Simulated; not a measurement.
**K (bcc type): a single-point run**

The task is a single-point run on K (bcc type).

Method: DFT, PBEsol, all-electron PAW with datasets made for the crystal, scalar-relativistic.

1 further run of the same task is left out (it didn't finish). Runs told in other sessions of the task aren't counted.

### 1 The structure to begin with

The structure is cubic, space group Im-3m (No. 229). The conventional cell has a = 5.225 Å, b = 5.225 Å, c = 5.225 Å, α = 90.00°, β = 90.00°, γ = 90.00°.

As a file:

```
CELL_PARAMETERS angstrom
-2.61250 2.61250 2.61250
2.61250 -2.61250 2.61250
2.61250 2.61250 -2.61250
ATOMIC_POSITIONS crystal
K 0.00000 0.00000 0.00000
```

### 2 Running it

The input, input.yaml:

```yaml
crystal:
  lattice:
    - [-2.6125014308, 2.6125014308, 2.6125014308]
    - [2.6125014308, -2.6125014308, 2.6125014308]
    - [2.6125014308, 2.6125014308, -2.6125014308]
  atoms:
    - { symbol: K, position: [0.0, 0.0, 0.0] }
kpoints:
  mp_grid: { grid: [12, 12, 12] }
scf:
  occupations: { method: fermi_dirac, width: 0.05 }
  max_iter: 100
hamiltonian:
  xc: pbesol
  pseudopotentials: { kind: all_electron, datasets: crystal }
output:
  forces: true
  stress: true
  eigenvalues: true
magnetization:
  spin_polarized: true
  initial_magnetization: 15
```

Command:

```bash
$ dft run input.yaml --threads 1 --pin off --max-ram 2048MiB --backend cpu --events-out ev --progress --plain --runs-dir out
```

**Question.** How will this run end, and is anything wrong with its input?

This run ends as converged, with warnings (crystal datasets made, seeded moment not kept). Its log warns: «the starting moments were not kept: the SCF closed with an absolute magnetisation of 7.0e-7 μB, where they sum to 15 μB in size (1 site) ...»

In the input, magnetization.spin_polarized is true; magnetization.initial_magnetization is 15. A typed moment is only a start; here the run ends at the energy of the run without it (within 1 meV an atom), so the result stands.

No remedy is needed.

Time and hardware: of two timed runs behind this, the shorter took 5.1 s of wall time and the longer 29 s, on one thread of Arm Neoverse V1. The hosts were shared, so the times are rough. The program was a development build.
